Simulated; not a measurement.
`CC(=O)O[SiH2]Cl` + `BNC` → `BN(C)[SiH2]Cl` + `CC(=O)O` at 500 K and 1 bar (ligand exchange at the Si–O bond).

Computed with an electronic-structure code on PBE0-D4/def2-TZVP structures; ΔE is electronic, products minus reactants. CCSD(T)/CBS adds triple-zeta CCSD(T) − MP2 to the extrapolated MP2 energy (def2 sets, frozen cores). One conformer a species, not always the lowest.

| species | CCSD(T)/CBS energy (Eh) | H − E (kJ/mol) | S (J/(mol·K)) |
| --- | --- | --- | --- |
| `CC(=O)O[SiH2]Cl` | -978.42332 | 236.9 | 438.5 |
| `BNC` | -121.18426 | 231.8 | 309.7 |
| `BN(C)[SiH2]Cl` | -870.71740 | 274.4 | 422.7 |
| `CC(=O)O` | -228.87529 | 193.9 | 329.7 |

H − E and S are ideal-gas, rigid-rotor, harmonic terms from PBE0-D4/def2-TZVP, for one conformer and one mirror image of each species. 1 Eh = 2625.50 kJ/mol, R = 8.31446 J/(mol·K).

Problem. By hand: ΔE, ΔH, ΔS and ΔG.

Solution. ΔE = (-870.71740) + (-228.87529) − (-978.42332) − (-121.18426) = 0.01489 Eh = 39.1 kJ/mol. Δ(H − E) = 274.4 + 193.9 − 236.9 − 231.8 = -0.4, so ΔH = 38.7 kJ/mol. ΔS = 422.7 + 329.7 − 438.5 − 309.7 = 4.2 J/(mol·K). ΔG = 38.7 − 500 × (4.2)/1000 = 36.6 kJ/mol.

Problem. By hand: the equilibrium constant, and the temperature at which ΔG would vanish if ΔH and ΔS stayed fixed.

Solution. log₁₀ K = −ΔG/(RT ln 10) = -3.8. ΔG = 0 at ΔH/ΔS = 9214 K, far beyond where these terms or the molecules hold.

The number of gas molecules stays the same, so ΔS is small and ΔH decides. A doubt of 5 kJ/mol in ΔE shifts log₁₀ K by 0.5 here. Other conformers and mirror images would add mixing entropy, several J/(mol·K) or more a flexible species. Modes under 60 cm⁻¹, often nearly free rotors, make the harmonic entropy too high. These are equilibria of isolated gas molecules and say nothing of rates. Largest T1 diagnostic: 0.015 (customary marks: 0.02 for closed shells, 0.045 for open ones).

Wall times of runs on species here (8 to 12 atoms): PBE0-D4/def2-TZVP relaxation (4 runs), 4.7 to 44 s each; PBE0-D4/def2-TZVP vibrational analysis (4 runs), 28 s to 3.6 min each. They ran on 2 to 4 threads of Arm Neoverse V2 or Intel Xeon Platinum 8259CL (where recorded). Some hosts were shared, and the program was a development build.
